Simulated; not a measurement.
Computed with DFT PBE, scalar-relativistic, plane waves, PAW. All cells share a 420 eV cutoff and Γ-centred k meshes spaced at most about 0.3 Å⁻¹ (about 0.25 or finer for metals, 2π included). No spin polarisation.

All energies are static (0 K, no zero-point motion).

Compare these two cells of Ga₂N, each relaxed at this level.

A. Space group P-3m1 (No. 164), trigonal, a = 3.156 Å, c = 4.497 Å. Around Ga lie 3 N at 2.19 Å; N is surrounded by 6 Ga at 2.19 Å.

B. Space group C222 (No. 21), orthorhombic, a = 3.785 Å, b = 5.084 Å, c = 4.359 Å. Ga is surrounded by 2 N at 2.01 Å and 2 Ga at 2.68 Å; N is surrounded by 4 Ga at 2.01 Å.

Task: Which form is favoured at zero pressure, and by what margin per atom?

Result: B is lower, by 103 meV/atom. A has the anti-cadmium iodide type, space group P-3m1 (No. 164), 12.9 Å³/atom and no gap on its mesh; B has space group C222 (No. 21), 14.0 Å³/atom and no gap. Counting N atoms around Ga (those within 1.25 times the shortest such distance or 1.15 times the sum of covalent radii), A has Ga 3 and B has Ga 2. The lower one is the more open, so pressure narrows the difference. Even the lower one lies +0.03 eV/atom against the reference forms of the elements (uncorrected), a margin that errors in the energy of the gaseous reference can exceed. Both come from invented guesses. Shaken at random and relaxed again, B came back.

In P-3m1, C222 an odd number of electrons in the primitive cell allows no gap without spin; a larger cell or a magnetic state could open one. Cells without such a test can be saddle points.

The C222 cell is clearly favoured over the anti-cadmium iodide one, by 103 meV/atom, even though it has fewer Ga–N contacts and is less dense. Its contacts are shorter, at 2.01 Å against 2.19 Å, which suggests that fewer but stronger polar covalent bonds outweigh closer packing. Ga₂N also has more valence electrons than nitride formation needs. The layered anti-type suits strongly electropositive metals that give up their electrons readily, whereas gallium holds on to its 4s electrons and tends to keep them in lone-pair or metal–metal bonding states. The Ga–Ga contacts at 2.68 Å in C222 are long for a single bond, but probably help to accommodate this excess through weak, delocalised bonding.

The preference is only between these two cells and does not make Ga₂N a viable compound. GaN is the well-established nitride and forms exothermically from the elements, so a phase with an energy close to theirs should be unstable towards GaN and gallium metal, a balance in which gaseous nitrogen does not appear.
